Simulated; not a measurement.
# SrHfN2: a single-point run

The task is a single-point run on SrHfN2. The structure is shown as the input types it. The cell is built on a prototype (ordering on rocksalt) and needn't be the phase found in nature.

Program: an electronic-structure code. Level of theory: density functional or hybrid calculation with the settings of its input, plane waves (as first typed). These are calculated values, not measurements.

1 further run of the same task is left out (for a known fault of the program).

## Step 1: The starting structure

It takes space group R-3m (No. 166, trigonal). The conventional cell has a = 3.341 Å, b = 3.341 Å, c = 17.711 Å, α = 90.00°, β = 90.00°, γ = 120.00°. Around Sr (site symmetry -3m) lie 6 N at 2.63 Å. Hf (site symmetry -3m) is surrounded by 6 N at 2.26 Å. N (site symmetry 3m) has 3 Hf at 2.26 Å and 3 Sr at 2.63 Å as nearest neighbours.

Coordinates:

```cif
data_structure
_symmetry_space_group_name_H-M 'R-3m:H'
_symmetry_Int_Tables_number 166
_cell_length_a 3.3412
_cell_length_b 3.3412
_cell_length_c 17.7113
_cell_angle_alpha 90.000
_cell_angle_beta 90.000
_cell_angle_gamma 120.000
_cell_volume 171.23
loop_
_atom_site_label
_atom_site_type_symbol
_atom_site_symmetry_multiplicity
_atom_site_Wyckoff_symbol
_atom_site_fract_x
_atom_site_fract_y
_atom_site_fract_z
_atom_site_occupancy
Sr1 Sr 3 a 0.00000 0.00000 0.00000 1
Hf1 Hf 3 b 0.66667 0.33333 0.83333 1
N1 N 6 c 0.33333 0.66667 0.89947 1
```

## Step 2: The calculation

Contents of input.yaml:

```yaml
crystal:
  lattice:
    - [1.6705994971, 0.9645210694, 5.9037522558]
    - [-1.6705994971, 0.9645210694, 5.9037522558]
    - [0.0, -1.9290421387, 5.9037522558]
  atoms:
    - { symbol: Sr, position: [1.0, 0.0, 0.0] }
    - { symbol: Hf, position: [0.5, 0.5, 0.5] }
    - { symbol: "N", position: [0.2328027149, 0.2328027149, 0.2328027149] }
    - { symbol: "N", position: [0.7671972851, 0.7671972851, 0.7671972851] }
kpoints:
  mp_grid: { grid: [6, 6, 6] }
hamiltonian:
  xc: r2scan
scf:
  occupations: { method: fixed }
  n_extra_bands: 5
  max_iter: 94
output:
  forces: true
  stress: true
  eigenvalues: true
basis:
  ecutwfc: 40
```

Launch:

```sh
> dft run input.yaml --threads 4 --pin off --max-ram 3686MiB --backend cpu --events-out ev --progress --plain --runs-dir out
```

What happens when this is run?

The program finished normally, with warnings (band overlap at count, cushion resolved, cutoff below recommended). It gives a pressure of -5874 GPa and a largest force of 113.4 eV/Å, which is large.

The suspect setting: basis.ecutwfc is 40. The cutoff lies far under what these potentials need. The potentials' recommended cutoff is 500 eV.

The test: delete basis.ecutwfc (the default then holds).

Cost: of two timed runs behind this (inputs of 4 atoms), the shorter took 0.62 s of wall time and the longer 2.8 s, on 4 threads of Arm Neoverse V2. Among them: r2SCAN single point, 2.8 s. The hosts were shared, so the times are rough. The program was a development build.
